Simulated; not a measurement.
KAgF₂ as one 4-atom ordering (R-3m) on the rocksalt lattice at its r2SCAN geometry, run in a plane-wave code at 3 levels of theory. (Calculated; spin-unpolarised; the phase may be known or hypothetical.)

The r2SCAN input:
```yaml
crystal:
  lattice:
    - [1.8256097511, 1.0540162812, 5.7317522169]
    - [-1.8256097511, 1.0540162812, 5.7317522169]
    - [0.0, -2.1080325625, 5.7317522169]
  atoms:
    - { symbol: K, position: [1.0, 0.0, 0.0] }
    - { symbol: Ag, position: [0.5, 0.5, 0.5] }
    - { symbol: F, position: [0.2438231091, 0.2438231091, 0.2438231091] }
    - { symbol: F, position: [0.7561768909, 0.7561768909, 0.7561768909] }
kpoints:
  mp_grid: { grid: [8, 8, 8] }
  band_path:
    path:
      - [0.0, 0.0, 0.0]
      - [0.5, 0.5, 0.5]
      - [0.8107894585, 0.1892105415, 0.5]
      - [0.5, -0.1892105415, 0.1892105415]
      - [0.5, 0.0, 0.0]
      - [0.3446052708, -0.3446052708, 0.0]
      - [0.6553947292, 0.0, 0.3446052708]
      - [0.5, 0.0, 0.5]
    npoints: 1
hamiltonian:
  xc: r2scan
scf:
  occupations: { method: fixed }
  n_extra_bands: 5
output:
  forces: true
  stress: true
  eigenvalues: true
```

Main results, then, where recorded, the levels near the gap in eV from the Fermi energy (columns number the bands from 0), one row a point of the path (Γ, T, H₂, H₀, L, S₀, S₂, F):
```
Crystal: 4 atoms, lattice volume = 66.175 Å³
Symmetry: 12 space group operations
Space group: R-3m (ITA 166)
```
```
Basis set: ecut = 500 eV, 1683 PW (Γ), FFT grids on a1−a3, a2−a3, a3
Bands: 26, of which v1, the nominal top of the filled ones, is band 21 counted from 1 (20 counted from 0)
k-points: 65 of 512
Free energy (F): -10768.206893 eV
Fermi energy:    5.692699 eV
--- Forces (eV/Å), atoms counted from 1 ---
  atom   1  K       0.00000      0.00000      0.00000
  atom   2  Ag      0.00000      0.00000      0.00000
  atom   3  F       0.00000      0.00000      0.00125
  atom   4  F       0.00000      0.00000    -0.00125
--- Stress (GPa, compression-positive) ---
        0.039753       0.000000       0.000000
        0.000000       0.039753       0.000000
        0.000000       0.000000       0.030967
  P = ⅓ Tr σ = 0.0368 GPa (0.368 kbar)
```
```tsv
band_17	band_18	band_19	band_20	band_21	band_22	band_23
-1.130	-0.979	-0.080	-0.080	2.237	7.389	7.739
-1.120	-1.006	-0.013	-0.013	3.261	5.390	8.133
-0.877	-0.845	-0.188	-0.136	6.427	8.025	8.607
-0.877	-0.845	-0.188	-0.136	6.427	8.025	8.607
-0.834	-0.821	-0.235	0.000	6.175	6.721	7.217
-0.867	-0.853	-0.191	-0.146	6.467	7.990	8.509
-0.867	-0.853	-0.191	-0.146	6.467	7.990	8.509
-0.834	-0.822	-0.294	-0.033	5.936	7.412	8.104
```

The r2SCAN gap is indirect, 2.24 eV (L to Γ), below the direct gap of 2.32 eV at Γ.

Q: Another run on the same cell gave
```
Basis set: ecut = 420 eV, 1261 PW (Γ), FFT grids on a1−a3, a2−a3, a3
Bands: 26, of which v1, the nominal top of the filled ones, is band 21 counted from 1 (20 counted from 0)
k-points: 32 of 216
hybrid outer 1: dexx = +1.663e-2 eV, tail = 3.79e-5 eV
hybrid outer 2: dexx = +5.568e-7 eV, tail = 2.36e-8 eV, Δε = 4.11e-3 eV, ΔF = 4.89e-3 eV/Å
Free energy (F): -10750.626024 eV
Fermi energy:    4.632959 eV
--- Forces (eV/Å), atoms counted from 1 ---
  atom   1  K       0.00000      0.00000      0.00000
  atom   2  Ag      0.00000      0.00000      0.00000
  atom   3  F       0.00000      0.00000      0.07833
  atom   4  F       0.00000      0.00000    -0.07833
--- Stress (GPa, compression-positive) ---
        2.031329       0.000000       0.000000
        0.000000       2.031329       0.000000
        0.000000       0.000000       2.103748
  P = ⅓ Tr σ = 2.0555 GPa (20.555 kbar)
```
```tsv
band_17	band_18	band_19	band_20	band_21	band_22	band_23
-1.191	-0.988	-0.086	-0.086	3.741	8.867	9.325
-1.182	-1.013	-0.010	-0.010	4.811	6.812	9.734
-0.903	-0.879	-0.205	-0.146	8.095	9.605	10.130
-0.903	-0.879	-0.205	-0.146	8.095	9.605	10.130
-0.872	-0.859	-0.248	0.000	7.830	8.263	8.765
-0.895	-0.884	-0.210	-0.156	8.136	9.574	10.066
-0.895	-0.884	-0.210	-0.156	8.136	9.574	10.066
-0.874	-0.860	-0.313	-0.040	7.583	8.896	9.706
```
Which level of theory and mesh gave it?

A: It is HSE06, judged by the exchange loop and the size of the gap (a near hybrid could fit too), on 6×6×6; the blocks that differ from the first input, but for the band path:
```yaml
kpoints:
  mp_grid: { grid: [6, 6, 6] }
hamiltonian:
  xc: hse06
```
With HSE06 the valence top lies at L and the conduction bottom at Γ, 3.74 eV higher; the smallest vertical gap, at Γ, is 3.83 eV. With the atoms held, the mean pressure is +2.1 GPa (compression positive). The stress of a hybrid is loosely converged here.

PBE0. Against the first input these blocks differ (the band path and keys that only write files left aside):
```yaml
kpoints:
  mp_grid: { grid: [6, 6, 6] }
hamiltonian:
  xc: pbe0
```

```
Basis set: ecut = 420 eV, 1261 PW (Γ), FFT grids on a1−a3, a2−a3, a3
Bands: 26, of which v1, the nominal top of the filled ones, is band 21 counted from 1 (20 counted from 0)
k-points: 32 of 216
hybrid outer 1: dexx = +2.278e-2 eV, tail = 4.36e-5 eV
hybrid outer 2: dexx = +1.176e-6 eV, tail = 2.86e-8 eV, Δε = 3.82e-3 eV, ΔF = 4.42e-3 eV/Å
Free energy (F): -10750.475489 eV
Fermi energy:    4.219747 eV
--- Forces (eV/Å), atoms counted from 1 ---
  atom   1  K       0.00000      0.00000      0.00000
  atom   2  Ag      0.00000      0.00000      0.00000
  atom   3  F       0.00000      0.00000      0.07137
  atom   4  F       0.00000      0.00000    -0.07137
--- Stress (GPa, compression-positive) ---
        1.828541       0.000000       0.000000
        0.000000       1.828541       0.000000
        0.000000       0.000000       1.915114
  P = ⅓ Tr σ = 1.8574 GPa (18.574 kbar)
```
```tsv
band_17	band_18	band_19	band_20	band_21	band_22	band_23
-1.198	-0.994	-0.088	-0.088	4.495	9.622	10.110
-1.188	-1.019	-0.009	-0.009	5.580	7.568	10.511
-0.908	-0.883	-0.208	-0.148	8.882	10.378	10.893
-0.908	-0.883	-0.208	-0.148	8.882	10.378	10.893
-0.876	-0.864	-0.251	0.000	8.615	9.024	9.536
-0.899	-0.889	-0.212	-0.158	8.923	10.347	10.832
-0.899	-0.889	-0.212	-0.158	8.923	10.347	10.832
-0.877	-0.864	-0.317	-0.041	8.369	9.651	10.489
```

With PBE0 the valence top lies at L and the conduction bottom at Γ, 4.49 eV higher; the smallest vertical gap, at Γ, is 4.58 eV. The mean pressure at these positions is +1.9 GPa, compression counted positive. (The program warns that its thresholds are loose for a hybrid's stress.)

Small level splittings and stresses of the hybrids carry the error of their coarser meshes.

Totals of different functionals can't be compared.

The runs are scalar-relativistic, without spin-orbit coupling.

Wall time of the runs with 4 atoms in the input: PBE band structure, 12 s; r2SCAN single point, 21 s; r2SCAN relaxation, 93 s; PBE relaxation, 1.8 min; PBE0 single point, 11 min; HSE06 single point, 12 min. They ran on 2 threads (processor not recorded). This isn't a like-for-like benchmark. The program was a development build.
